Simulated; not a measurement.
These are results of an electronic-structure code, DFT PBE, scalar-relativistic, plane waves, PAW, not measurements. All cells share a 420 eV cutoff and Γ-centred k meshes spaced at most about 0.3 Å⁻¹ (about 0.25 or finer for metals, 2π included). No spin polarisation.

These are static total energies at zero pressure.

Two relaxed structures of Na2Te2H:

1.

```
Na Te H
1.0
     6.53371    0.00000    0.00000
    -0.25585    6.64877    0.00000
    -2.83764   -0.75046    6.23147
Na Te H
4 4 2
Cartesian
  1.8029 1.9742 4.6818
  5.0177 0.4884 1.5352
  1.6373 3.9242 1.5497
  -1.5775 5.4099 4.6962
  1.7032 0.5765 1.5580
  -1.5145 2.1814 4.3115
  1.7370 5.3218 4.6735
  4.9547 3.7169 1.9200
  2.2307 1.4486 0.1945
  1.2095 4.4497 6.0370
```

2.

```
Na Te H
1.0
     5.96506   -3.26750    0.00000
     5.96506    3.26750    0.00000
    -0.49214    0.00000    6.58320
Na Te H
4 4 2
Cartesian
  4.3065 1.5670 2.5423
  7.3775 1.5670 0.7493
  7.1315 -1.5670 4.0409
  4.0604 -1.5670 5.8339
  7.5156 -1.7316 0.7148
  4.1684 -1.7316 2.5768
  3.9224 1.7316 5.8684
  7.2695 1.7316 4.0064
  5.8420 -1.3019 1.6458
  5.5960 1.3019 4.9374
```

Problem. Which would you expect to be lower, and how large is the difference?

Solution. Cell 1 is lower, by 50 meV/atom. Cell 1 has space group P-1 (No. 2), 27.1 Å³/atom and a gap of 1.21 eV on its mesh; cell 2 has space group C2/c (No. 15), 25.7 Å³/atom and no gap. Counting Na or Te atoms around H (for each partner element, those within 1.25 times its shortest distance or 1.15 times the sum of covalent radii, where it is the nearest in units of that sum or under 1.3), cell 1 has H 1 and cell 2 has H 2. Cell 1 holds Te–Te pairs (shortest 2.84 Å); in cell 2 the shortest Te–Te distance is 3.21 Å, near bonding range too. The lower one is the more open, so pressure narrows the difference. Origin: cell 1, invented, then shaken at random and relaxed again; cell 2, invented.

These runs have no spin–orbit coupling, which can matter for Te. Kohn–Sham gaps at this level usually fall short of measured ones. The missing spin–orbit coupling can work the other way here. With hydrogen, zero-point motion can shift such differences by 10 meV/atom or more. Cells relaxed within their symmetry can be saddle points.
